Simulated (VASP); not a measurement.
# InGaAs2 (Cm) in VASP: single point with PBE

Aim: the single point of InGaAs2 with PBE.

All numbers are computed with VASP 6.6.1; they aren't measurements. Logs are shortened: lines on timing, memory, paths and dates and some standing lists are left out, and cuts for length are marked.

### 1 The cell of the first run

Symmetry: Cm, No. 8, monoclinic system. The conventional cell has a = 7.215 Å, b = 4.219 Å, c = 7.230 Å, α = 90.00°, β = 109.43°, γ = 90.00°. Around Ga (site symmetry m) lie 4 As at 2.45 to 2.54 Å. In (site symmetry m) has 4 As at 2.60 to 2.65 Å as nearest neighbours. Around As (site symmetry m) lie 3 Ga at 2.53 to 2.54 Å and 1 In at 2.65 Å. As (site symmetry m) has 1 Ga at 2.45 Å and 3 In at 2.60 to 2.61 Å as nearest neighbours.

The cell was built by a generator and needn't be a form met in nature.

### 2 Single point, PBE (uniaxial_x strain +1.3%)

Input file INCAR:

```
ALGO     = Fast           # electronic algorithm
EDIFF    = 1E-6           # SCF threshold, eV
ENCUT    = 520            # plane-wave cutoff, eV
GGA      = PE             # functional
ISIF     = 2              # what is computed and relaxed
ISMEAR   = -1             # smearing method
LASPH    = T              # aspherical terms in the spheres
LCHARG   = F              # write CHGCAR
LREAL    = F              # projectors in reciprocal space
LWAVE    = F              # write WAVECAR
NBANDS   = 26             # bands
NELM     = 100            # most SCF steps
PREC     = Accurate       # precision mode
SIGMA    = 0.02           # smearing width, eV
```

Input file KPOINTS:

```
k-points
0
Gamma
  8 8 8
```

Input file POSCAR:

```
InGaAs2
1.0
    2.1097126868      1.2025305436      6.8182496381
   -2.1097126868      1.2025305436      6.8182496381
    0.0000000000     -2.4050610872      6.8182496381
Ga In As
1 1 2
Direct
    0.9998668391     -0.0001331609      0.0001151117
    0.4986989379      0.4986989379      0.5018662836
    0.3708713491      0.3708713491      0.3690278255
    0.8805628739      0.8805628739      0.8789907792
```

Potentials or basis: VASP PAW PBE potentials, release 64 (Ga_d, In_d, As).

The run is started by

```console
> cat potpaw_PBE.64/Ga_d/POTCAR potpaw_PBE.64/In_d/POTCAR potpaw_PBE.64/As/POTCAR > POTCAR
> mpirun -np 1 vasp_std > vasp.out
```

OUTCAR:

```text
EDIFF = 1E-6
   ENCUT = 520
   GGA = PE
   ISIF = 2
   ISMEAR = -1
   LASPH = T
   LREAL = F
   NELM = 100
   PREC = Accurate

 ion  position               nearest neighbor table
   1  1.000  1.000  0.000-   4 2.45   3 2.53   3 2.54   3 2.54
   2  0.499  0.499  0.502-   4 2.60   4 2.61   4 2.61   3 2.65
   3  0.371  0.371  0.369-   1 2.53   1 2.54   1 2.54   2 2.65
   4  0.881  0.881  0.879-   1 2.45   2 2.60   2 2.61   2 2.61

  LATTYP: Found a base centered monoclinic cell.
 ALAT       =     7.2151832616
 B/A-ratio  =     0.5847980877
 C/A-ratio  =     1.0020530415
 COS(beta)  =    -0.3326503883

  Lattice vectors:

 A1 = (   2.1097126868,   3.6075916308,   0.0000000000)
 A2 = (  -2.1097126868,   3.6075916308,   0.0000000000)
 A3 = (   0.0000000000,  -2.4050610872,   6.8182496381)

Analysis of symmetry for initial positions (statically):
=====================================================================
 Subroutine PRICEL returns:
 Original cell was already a primitive cell.

 Routine SETGRP: Setting up the symmetry group for a
 base centered monoclinic supercell.

 Subroutine GETGRP returns: Found  2 space group operations
 (whereof  2 operations were pure point group operations)
 out of a pool of  4 trial point group operations.

The static configuration has the point symmetry C_1h.

Analysis of symmetry for dynamics (positions and initial velocities):
=====================================================================
 Subroutine PRICEL returns:
 Original cell was already a primitive cell.

 Routine SETGRP: Setting up the symmetry group for a
 base centered monoclinic supercell.

 Subroutine GETGRP returns: Found  2 space group operations
 (whereof  2 operations were pure point group operations)
 out of a pool of  4 trial point group operations.

The dynamic configuration has the point symmetry C_1h.

 Subroutine INISYM returns: Found  2 space group operations
 (whereof  2 operations are pure point group operations),
 and found     1 'primitive' translations

----------------------------------------------------------------------------------------

                                     Primitive cell

  volume of cell :     103.7871

  direct lattice vectors                    reciprocal lattice vectors
     2.109712687  1.202530544  6.818249638     0.236999096  0.138596618  0.048888403
    -2.109712687  1.202530544  6.818249638    -0.236999096  0.138596618  0.048888403
     0.000000000 -2.405061087  6.818249638     0.000000000 -0.277193236  0.048888403

  length of vectors
     7.237782496  7.237782496  7.229996332     0.278868553  0.278868553  0.281471431

  position of ions in fractional coordinates (direct lattice)
     0.999866839  0.999866839  0.000115112
     0.498698938  0.498698938  0.501866284
     0.370871349  0.370871349  0.369027825
     0.880562874  0.880562874  0.878990779

  ion indices of the primitive-cell ions
   primitive index   ion index
                 1           1
                 2           2
                 3           3
                 4           4

----------------------------------------------------------------------------------------

 KPOINTS: k-points

Automatic generation of k-mesh.
 Grid dimensions read from file:
 generate k-points for:    8    8    8

 Generating k-lattice:

  Cartesian coordinates                     Fractional coordinates (reciprocal lattice)
     0.029624887  0.017324577  0.006111050     0.125000000  0.000000000 -0.000000000
    -0.029624887  0.017324577  0.006111050     0.000000000  0.125000000 -0.000000000
     0.000000000 -0.034649155  0.006111050    -0.000000000 -0.000000000  0.125000000

  Length of vectors
     0.034858569  0.034858569  0.035183929

  Shift w.r.t. Gamma in fractional coordinates (k-lattice)
     0.000000000  0.000000000  0.000000000

 Subroutine IBZKPT returns following result:
 ===========================================

 Found    150 irreducible k-points:

 Following reciprocal coordinates:
            Coordinates               Weight
  0.000000  0.000000  0.000000      1.000000
  0.125000  0.000000  0.000000      4.000000
  0.250000  0.000000  0.000000      4.000000
  0.375000 -0.000000  0.000000      4.000000
  0.500000  0.000000  0.000000      2.000000
  0.125000  0.125000  0.000000      2.000000
[... 16 lines left out ...]
  0.125000  0.000000  0.125000      4.000000
  0.250000  0.000000  0.125000      4.000000
 [... further k-points ...]
   k-points           NKPTS =    150   k-points in BZ     NKDIM =    150   number of bands    NBANDS=     26
   number of dos      NEDOS =    301   number of ions     NIONS =      4
   total plane-waves  NPLWV = 157464
   dimension x,y,z NGX =    54 NGY =   54 NGZ =   54
   dimension x,y,z NGXF=   108 NGYF=  108 NGZF=  108
   ions per type =               1   1   2
   NGX,Y,Z   is equivalent  to a cutoff of  12.40, 12.40, 12.42 a.u.
   NGXF,Y,Z  is equivalent  to a cutoff of  24.81, 24.81, 24.83 a.u.
 SYSTEM =  unknown system
   PREC   = accura    normal or accurate (medium, high low for compatibility)
   ISTART =      0    job   : 0-new  1-cont  2-samecut
   ICHARG =      2    charge: 1-file 2-atom 10-const
   ISPIN  =      1    spin polarized calculation?
   LNONCOLLINEAR =      F non collinear calculations
   LSORBIT =      F    spin-orbit coupling
   LASPH  =      T    aspherical Exc in radial PAW
   ENCUT  =  520.0 eV  38.22 Ry    6.18 a.u.  13.46 13.46 13.44*2*pi/ulx,y,z
   NELM   =    100;   NELMIN=  2; NELMDL= -5     # of ELM steps
   EDIFF  = 0.1E-05   stopping-criterion for ELM
   LREAL  =      F    real-space projection
   EDIFFG = 0.1E-04   stopping-criterion for IOM
   NSW    =      0    number of steps for IOM
   IBRION =     -1    ionic relax: 0-MD 1-quasi-New 2-CG
   NFREE  =      0    steps in history (QN), initial steepest desc. (CG)
   ISIF   =      2    stress and relaxation
   ISYM   =      2    0-nonsym 1-usesym 2-fastsym
   POTIM  = 0.5000    time-step for ionic-motion
   TEBEG  =    0.0;   TEEND  =   0.0 temperature during run
   PSTRESS=    0.0 pullay stress
   NELECT =      36.0000    total number of electrons
   NUPDOWN=      -1.0000    fix difference up-down
   EMIN   =  10.00;   EMAX   =-10.00  energy-range for DOS
   EFERMI =   0.00;   METHOD = LEGACY
   ISMEAR =    -1;   SIGMA  =   0.02  broadening in eV -4-tet -1-fermi 0-gaus
   EFERMI_NEDOS =   21; number of points for ismear=-14 and -15
   IALGO  =     68    algorithm
   IMIX   =      4    mixing-type and parameters
     AMIX     =   0.40;   BMIX     =  1.00
     AMIX_MAG =   1.60;   BMIX_MAG =  1.00
  volume/ion in A,a.u.               =      25.95       175.10
  Fermi-wavevector in a.u.,A,eV,Ry     =   1.150256  2.173668 18.001714  1.323089
  Thomas-Fermi vector in A             =   2.286921
   LORBIT       =      0    0 simple, 1 ext, 2 COOP (PROOUT), +10 PAW based schemes
   GGA     = PE    functional components
   LHFCALC =     F    Hartree Fock is set to
   AEXX    =    0.0000 exact exchange contribution
   IVDW    =     0    specifies the selected vdW correction
   LEPSILON=     F    determine dielectric tensor
   LRPA    =     F    only Hartree local field effects (RPA)
 non-spin polarized calculation
 RMM-DIIS sequential band-by-band and
  energy-cutoff  :      520.00
  volume of cell :      103.79
 maximum number of plane-waves:      2817
 NGX is ok and might be reduce to    54
   NGX = 27   NGY = 27   NGZ = 27

 number of electron      36.0000008 magnetization

 Free energy of the ion-electron system (eV)
  ---------------------------------------------------
  ext. energy  EPLUGINS =         0.00000000
  ---------------------------------------------------
  free energy    TOTEN  =       -15.85972329 eV

  energy without entropy =      -15.85959270  energy(sigma->0) =      -15.85965800

 E-fermi :   4.0319     XC(G=0):  -9.1806

 val. band max:        3.9934112665   @ k =   0.1250   0.1250   0.1250
 cond. band min:       4.0475008368   @ k =   0.0000   0.0000   0.0000
 fundamental gap:      0.0540895703
 Fermi energy:         4.0319279176

 k-point     1 :       0.0000    0.0000    0.0000
  band No.  band energies     occupation
      1     -10.9071      2.00000
      2     -10.8529      2.00000
      3     -10.8523      2.00000
      4     -10.8050      2.00000
      5     -10.8039      2.00000
      6     -10.4099      2.00000
[... 18 lines left out ...]
     25       8.6978      0.00000
     26      11.1233      0.00000

 k-point     2 :       0.1250    0.0000    0.0000
  band No.  band energies     occupation
      1     -10.9064      2.00000
      2     -10.8571      2.00000
      3     -10.8497      2.00000
      4     -10.8056      2.00000
      5     -10.8042      2.00000
      6     -10.4158      2.00000
[... 18 lines left out ...]
     25       9.1302      0.00000
     26      11.4252      0.00000

 k-point     3 :       0.2500    0.0000    0.0000
  band No.  band energies     occupation
      1     -10.9059      2.00000
      2     -10.8663      2.00000
      3     -10.8433      2.00000
      4     -10.8082      2.00000
      5     -10.8034      2.00000
      6     -10.4432      2.00000
[... 18 lines left out ...]
     25      10.1873      0.00000
     26      10.8769      0.00000

 k-point     4 :       0.3750   -0.0000    0.0000
  band No.  band energies     occupation
      1     -10.9081      2.00000
      2     -10.8729      2.00000
      3     -10.8375      2.00000
      4     -10.8108      2.00000
      5     -10.8017      2.00000
      6     -10.4752      2.00000
[... 18 lines left out ...]
     25      10.8620      0.00000
     26      11.0420      0.00000

 k-point     5 :       0.5000    0.0000    0.0000
  band No.  band energies     occupation
      1     -10.9099      2.00000
      2     -10.8747      2.00000
      3     -10.8353      2.00000
      4     -10.8118      2.00000
      5     -10.8007      2.00000
      6     -10.4884      2.00000
[... 18 lines left out ...]
     25      10.4828      0.00000
     26      10.7319      0.00000

 k-point     6 :       0.1250    0.1250    0.0000
  band No.  band energies     occupation
      1     -10.9062      2.00000
      2     -10.8570      2.00000
      3     -10.8500      2.00000
      4     -10.8062      2.00000
      5     -10.8037      2.00000
      6     -10.4158      2.00000
[... 427 lines left out ...]
 k-point    21 :       0.5000    0.5000    0.0000
  band No.  band energies     occupation
      1     -10.9121      2.00000
      2     -10.8780      2.00000
      3     -10.8359      2.00000
      4     -10.8136      2.00000
      5     -10.7996      2.00000
      6     -10.4879      2.00000
[... 18 lines left out ...]
     25      13.1615      0.00000
     26      13.5111      0.00000

 k-point    22 :       0.0000    0.0000    0.1250
  band No.  band energies     occupation
      1     -10.9063      2.00000
      2     -10.8571      2.00000
      3     -10.8500      2.00000
      4     -10.8062      2.00000
      5     -10.8036      2.00000
      6     -10.4154      2.00000
[... 18 lines left out ...]
     25       9.0869      0.00000
     26      11.4119      0.00000

 k-point    23 :       0.1250    0.0000    0.1250
  band No.  band energies     occupation
      1     -10.9064      2.00000
      2     -10.8570      2.00000
      3     -10.8497      2.00000
      4     -10.8056      2.00000
      5     -10.8042      2.00000
      6     -10.4159      2.00000
[... 18 lines left out ...]
     25       9.2204      0.00000
     26      11.1100      0.00000

 k-point    24 :       0.2500    0.0000    0.1250
  band No.  band energies     occupation
      1     -10.9057      2.00000
      2     -10.8638      2.00000
      3     -10.8452      2.00000
      4     -10.8067      2.00000
      5     -10.8045      2.00000
      6     -10.4326      2.00000
[... 18 lines left out ...]
     25       9.6785      0.00000
     26      10.7705      0.00000

 [... further k-points ...]

------------------------ aborting loop because EDIFF is reached ----------------------------------------

  FORCE on cell =-STRESS in cart. coord.  units (eV):
  Direction    XX          YY          ZZ          XY          YZ          ZX
  --------------------------------------------------------------------------------------
  -------------------------------------------------------------------------------------
  Total        0.6754127      1.2354147      1.3893213      0.0000000      0.0872126      0.0000000
  in kB       10.4264445     19.0712769     21.4471554      0.0000000      1.3463132      0.0000000
  external PRESSURE =      16.9816256 kB  Pullay stress =       0.0000000 kB

 VOLUME and BASIS-vectors are now :
 -----------------------------------------------------------------------------
  energy-cutoff  :      520.00
  volume of cell :      103.79
      direct lattice vectors                 reciprocal lattice vectors
     2.109712687  1.202530544  6.818249638     0.236999096  0.138596618  0.048888403
    -2.109712687  1.202530544  6.818249638    -0.236999096  0.138596618  0.048888403
     0.000000000 -2.405061087  6.818249638     0.000000000 -0.277193236  0.048888403

 POSITION                                       TOTAL-FORCE (eV/Angst)
 -----------------------------------------------------------------------------------
      0.00000      2.40446     13.63547         0.000000     -0.011402      0.064471
      0.00000     -0.00762     10.22236         0.000000     -0.008117     -0.043711
      0.00000      0.00443      7.57351         0.000000      0.011783     -0.000197
      0.00000      0.00378     18.00097         0.000000      0.007737     -0.020563
 -----------------------------------------------------------------------------------
    total drift:                                0.000000     -0.000025      0.000208

  FREE ENERGIE OF THE ION-ELECTRON SYSTEM (eV)
  ---------------------------------------------------
  free  energy   TOTEN  =       -15.8597232946 eV

  energy  without entropy=      -15.8595927012  energy(sigma->0) =      -15.85965800
```

Wall time 13 min (1 thread of AMD EPYC 9R45 (Zen 5), shared host); peak memory 0.67 GiB.

Results:

```yaml
Free_energy: -15.8597 eV
Pressure: 1.7 GPa
Largest_force: 0.065 eV/Å
Band_gap_on_the_k_mesh: 0.05 eV, indirect (least direct gap 0.08 eV)
```

Forces in eV/Å, atoms in the order of the input:
```
Ga   0.000 -0.011  0.064
In   0.000 -0.008 -0.044
As   0.000  0.012  0.000
As   0.000  0.008 -0.021
```

Levels at points of the mesh, in eV from the valence-band top:
```
           k point  band 16  band 17  band 18  band 19  band 20  band 21
(0.00, 0.00, 0.00)    -0.44    -0.06    -0.02     0.05     0.99     3.62
(0.50, 0.00, 0.00)    -2.86    -2.06    -1.57     1.81     2.62     4.22
(0.50, 0.50, 0.00)    -2.41    -1.07    -1.06     0.70     1.50     1.80
(0.00, 0.00, 0.50)    -2.85    -2.15    -1.68     1.69     2.48     4.25
(0.50, 0.00, 0.50)    -2.43    -1.06    -0.96     0.80     1.53     1.85
(0.50, 0.50, 0.50)    -0.90    -0.44    -0.35     0.56     1.74     4.14
```

Caveat: spin-orbit coupling is left out, which moves the levels of the heavy elements.
